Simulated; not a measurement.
# Two states of MnAs

```
CELL_PARAMETERS angstrom
5.25944 2.62972 2.62972
2.62972 5.25944 2.62972
2.62972 2.62972 5.25944
ATOMIC_POSITIONS crystal
Mn 0.00000 0.00000 0.00000
Mn 0.50000 0.50000 0.50000
As 0.25000 0.25000 0.25000
As 0.75000 0.75000 0.75000
```

Single point with r2SCAN. Cutoff 500 eV, PAW datasets, 6×6×6 Γ-centred k mesh, fermi-dirac filling (width 0.0732 eV).

State A: Mn1 up, Mn2 up (collinear spin). State B: Mn1 up, Mn2 down (collinear spin).

Q: Compare the two self-consistent states.

A: State A is lower by 194.3 meV an atom at zero smearing; in free energy at this smearing B lies +189.8 meV an atom from A.

| state | free energy (meV/atom) | largest moment in a small sphere (μB) | net moment (μB/cell) | gap on mesh (eV) | pressure (GPa) | largest force (eV/Å) |
| --- | --- | --- | --- | --- | --- | --- |
| A | 0.0 | 4.01 | 7.95 | metal | -1.6 | 0.00 |
| B | 189.8 | 3.84 | 0.00 | metal | -2.0 | 0.00 |

Origin: a known structure type with other elements, at an estimated volume, so it need not be a known compound. Caveats: the k mesh is coarse if the cell is a metal.

Of two timed runs behind this (inputs of 4 atoms), the shorter needed 44 s of wall time and the longer 49 s, on one thread (processor not recorded). The program was a development build.
